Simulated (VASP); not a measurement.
# AlN: relaxed cell and band gap, by functional

AlN, F-43m (no. 216), 2 atoms in the cell.

| Functional | Volume (Å³/atom) | Change from the starting volume (fraction) | Gap, path and mesh (eV) | Time (s) |
|---|---|---|---|---|
| MVS (libxc) | 10.14 | -0.027 | 4.10 | 72 |
| tau-HCTH (libxc) | 10.63 | 0.020 | 3.81 | 73 |
| PKZB (libxc) | 10.67 | 0.024 | 3.23 | 203 |
| mBEEF (libxc) | 10.34 | -0.008 | 4.15 | 93 |

## Input of the first row

INCAR.step1:
```
SYSTEM = AlN
PREC = Accurate ; ENCUT = 600
EDIFF = 1E-5 ; ISMEAR = 0
SIGMA = 0.02 ; LREAL = .False.
LASPH = .True. ; GGA_COMPAT = .False.
ALGO = Normal ; NELM = 150
ISIF = 2 ; LWAVE = .True.
LCHARG = .False. ; GGA = PE
KPAR = 2
```

INCAR.step2:
```
SYSTEM = AlN
PREC = Accurate ; ENCUT = 600
EDIFF = 1E-7 ; ISMEAR = 0
SIGMA = 0.02 ; LREAL = .False.
LASPH = .True. ; GGA_COMPAT = .False.
ALGO = Normal ; NELM = 150
ISIF = 3 ; LWAVE = .False.
LCHARG = .False. ; METAGGA = LIBXC
LIBXC1 = MGGA_X_MVS ; LIBXC2 = GGA_C_REGTPSS
LMIXTAU = .True. ; IBRION = 2
EDIFFG = -0.005 ; NSW = 60
ISTART = 1 ; KPAR = 2
```

INCAR.step3, as INCAR.step2 but for:
```
- NSW = 60
- ISTART = 1
+ NSW = 40
```

INCAR.step4, as INCAR.step3 but for:
```
- ISIF = 3
- IBRION = 2
- EDIFFG = -0.005
- NSW = 40
+ ISIF = 2
+ NBANDS = 11
```

KPOINTS:
```
k-points
0
Gamma
  8 8 8
```

KPOINTS_OPT:
```
path GXWKGLUWLK,UX
8
line-mode
reciprocal
 0.0000000000  0.0000000000  0.0000000000  G
 0.5000000000  0.0000000000  0.5000000000  X

 0.5000000000  0.0000000000  0.5000000000  X
 0.5000000000  0.2500000000  0.7500000000  W

 0.5000000000  0.2500000000  0.7500000000  W
 0.3750000000  0.3750000000  0.7500000000  K

 0.3750000000  0.3750000000  0.7500000000  K
 0.0000000000  0.0000000000  0.0000000000  G

 0.0000000000  0.0000000000  0.0000000000  G
 0.5000000000  0.5000000000  0.5000000000  L

 0.5000000000  0.5000000000  0.5000000000  L
 0.6250000000  0.2500000000  0.6250000000  U

 0.6250000000  0.2500000000  0.6250000000  U
 0.5000000000  0.2500000000  0.7500000000  W

 0.5000000000  0.2500000000  0.7500000000  W
 0.5000000000  0.5000000000  0.5000000000  L

 0.5000000000  0.5000000000  0.5000000000  L
 0.3750000000  0.3750000000  0.7500000000  K

 0.6250000000  0.2500000000  0.6250000000  U
 0.5000000000  0.0000000000  0.5000000000  X
```

POSCAR.step1:
```
AlN
1.0
    0.0000000000      2.1839935596      2.1839935596
    2.1839935596      0.0000000000      2.1839935596
    2.1839935596      2.1839935596      0.0000000000
Al N
1 1
Direct
    0.0000000000      0.0000000000      0.0000000000
    0.2500000000      0.2500000000      0.2500000000
```

Commands (each step's output is kept before the next begins):
```
cat potpaw_PBE.64/Al/POTCAR potpaw_PBE.64/N/POTCAR > POTCAR
cp INCAR.step1 INCAR
cp POSCAR.step1 POSCAR
mpirun -np 2 vasp_std > vasp.out
cp INCAR.step2 INCAR
mpirun -np 2 vasp_std > vasp.out
cp CONTCAR POSCAR
rm WAVECAR CHG
cp INCAR.step3 INCAR
mpirun -np 2 vasp_std > vasp.out
cp CONTCAR POSCAR
rm WAVECAR CHG
cp INCAR.step4 INCAR
mpirun -np 2 vasp_std > vasp.out
```

Changes of the last row against the first:
```
(steps 2 and 3 and 4)
- LIBXC1 = MGGA_X_MVS
- LIBXC2 = GGA_C_REGTPSS
+ LIBXC1 = MGGA_X_MBEEF
+ LIBXC2 = GGA_C_PBE_SOL
```

VASP 6.6.1 took 72 s on 2 cores (AMD EPYC 9R45 (Zen 5)), a shared host.
